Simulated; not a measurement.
Computed with an electronic-structure code, DFT PBE, scalar-relativistic, plane waves, PAW. All cells share a 420 eV cutoff and Γ-centred k meshes spaced about 0.3 Å⁻¹ or finer (0.25 for metals, 2π included). Collinear spin where magnetic atoms keep a moment.

These are static total energies at zero pressure.

Compare these two cells of Rb3CrAs2, each relaxed at this level.

A. (opposed, unequal moments up to 4.0 μB)

```
CELL_PARAMETERS angstrom
5.31243 0.00000 0.00000
0.00000 5.31243 0.00000
0.00000 0.00000 7.71554
ATOMIC_POSITIONS crystal
Rb 0.50000 0.00000 0.34997
Rb 0.00000 0.50000 0.65003
Rb 0.00000 0.00000 0.00000
Cr 0.50000 0.50000 0.00000
As 0.50000 0.00000 0.81354
As 0.00000 0.50000 0.18646
```

B. (ferromagnetic moments up to 3.3 μB)

```
CELL_PARAMETERS angstrom
4.23826 0.00000 0.00000
-2.11913 3.67044 0.00000
0.00000 0.00000 16.22349
ATOMIC_POSITIONS crystal
Rb 0.66667 0.33333 0.00000
Rb 0.66667 0.33333 0.71382
Rb 0.66667 0.33333 0.28618
Cr 0.00000 0.00000 0.50000
As 0.33333 0.66667 0.42630
As 0.33333 0.66667 0.57370
```

Question: Which is lower in energy, and by how much?

Answer: B is lower, by 191 meV/atom. A has space group P-4m2 (No. 115), 36.3 Å³/atom and no gap on its mesh; B has space group P-6m2 (No. 187), 42.1 Å³/atom and no gap. Counting As atoms around Cr and Rb (those within 1.25 times the shortest such distance or 1.15 times the sum of covalent radii; a plus sign parts nearer from farther groups; the shortest distance is added where it is long for a bond; a slash parts the counts of unlike sites), A has Rb 4/1+5, Cr 4 and B has Rb 3/6 from 7.3 Å, Cr 6. B holds As–As pairs (shortest 2.39 Å); in A the shortest As–As distance is 4.73 Å. Their magnetic states differ too, which can make part of the margin. The lower one is the more open, so pressure narrows the difference. Both come from trial cells of a structure search.

The magnetic state reached may not be the lowest. Cells relaxed within their symmetry can be saddle points. Some structure types and database cells were kept out of the candidates from the start, so a known form may be missing.

Time and hardware: of two of the runs behind this (PBE cell relaxation; inputs of 6 atoms), the shorter needed 7 min of wall time and the longer 7.1 min, on one thread of Arm Neoverse V2. Launch command: `dft run input.yaml --threads 1 --pin off --max-ram 2560MiB --backend cpu --events-out ev --progress --plain --runs-dir out`. The hosts were shared, and the program was a development build.
